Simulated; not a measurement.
All numbers below come from DFT PBE, scalar-relativistic, plane waves, PAW. All cells share a 420 eV cutoff and Γ-centred k meshes spaced about 0.3 Å⁻¹ or finer (0.25 for metals, 2π included). No spin polarisation.

Temperature and zero-point effects are left out.

Two forms of Zn₆O were relaxed alike.

A.

```xyz
14
Lattice="5.0774 0.0000 0.0000 -2.5387 4.3971 0.0000 0.0000 0.0000 9.0297" Properties=species:S:1:pos:R:3 pbc="T T T"
Zn    3.2500    2.9121    3.4444
Zn    1.6418    0.1265    1.0704
Zn    3.4356    0.1265    3.4444
Zn    4.1470    1.3586    1.0704
Zn    0.9304    1.3586    3.4444
Zn    1.8273    2.9121    1.0704
Zn    1.6083    3.0386    5.5852
Zn   -1.6083    3.0386    7.9593
Zn    0.7114    1.4851    7.9593
Zn   -0.7114    1.4851    5.5852
Zn   -0.8969    4.2707    5.5852
Zn    0.8969    4.2707    7.9593
O     0.0000    2.9314    2.2574
O     2.5387    1.4657    6.7723
```

B.

```xyz
7
Lattice="2.5561 1.4758 4.4672 -2.5561 1.4758 4.4672 0.0000 -2.9515 4.4672" Properties=species:S:1:pos:R:3 pbc="T T T"
Zn   -1.6691    0.1289    7.7622
Zn    0.7229   -1.5099    7.7622
Zn   -0.9462   -1.3811    5.6395
Zn   -0.7229    1.5099    5.6395
Zn    1.6691   -0.1289    5.6395
Zn    0.9462    1.3811    7.7622
O     0.0000    0.0000    0.0000
```

Question: Which is lower in energy, and by how much?

Answer: They are level within the accuracy (under 1 meV/atom apart). A has space group P-31c (No. 163), 14.4 Å³/atom and no gap on its mesh; B has space group R-3 (No. 148), 14.4 Å³/atom and no gap. In A, around Zn lie 1 O at 2.18 Å and 12 Zn at 2.70–3.17 Å; around O lie 6 Zn at 2.18 Å. In B, around Zn lie 1 O at 2.18 Å, 10 Zn at 2.70–2.98 Å and 2 Zn at 3.18 Å; O has 6 Zn at 2.18 Å. Both come from trial cells of a structure search, whose lowest cell (P3m1, 14.7 Å³/atom) lies 100 meV/atom below the lower of the two.

For metals, differences of a few meV/atom aren't resolved. Trial moments fell under 0.15 μB along the way in P-31c and R-3; another start might hold them. Cells relaxed within their symmetry can be saddle points. Some structure types and database cells were kept out of the candidates from the start, so a known form may be missing.

Wall-clock times with 7 to 14 atoms in the input, where recorded: PBE single point (4 runs), 50 to 64 s each; PBE cell relaxation (3 runs), 57 s to 3.9 min each. They ran on one thread of Arm Neoverse V2. Launch command: `dft run input.yaml --threads 1 --pin off --max-ram 2560MiB --backend cpu --events-out ev --progress --plain --runs-dir out`. This isn't a like-for-like benchmark. The hosts were shared, so the times are rough. The program was a development build.
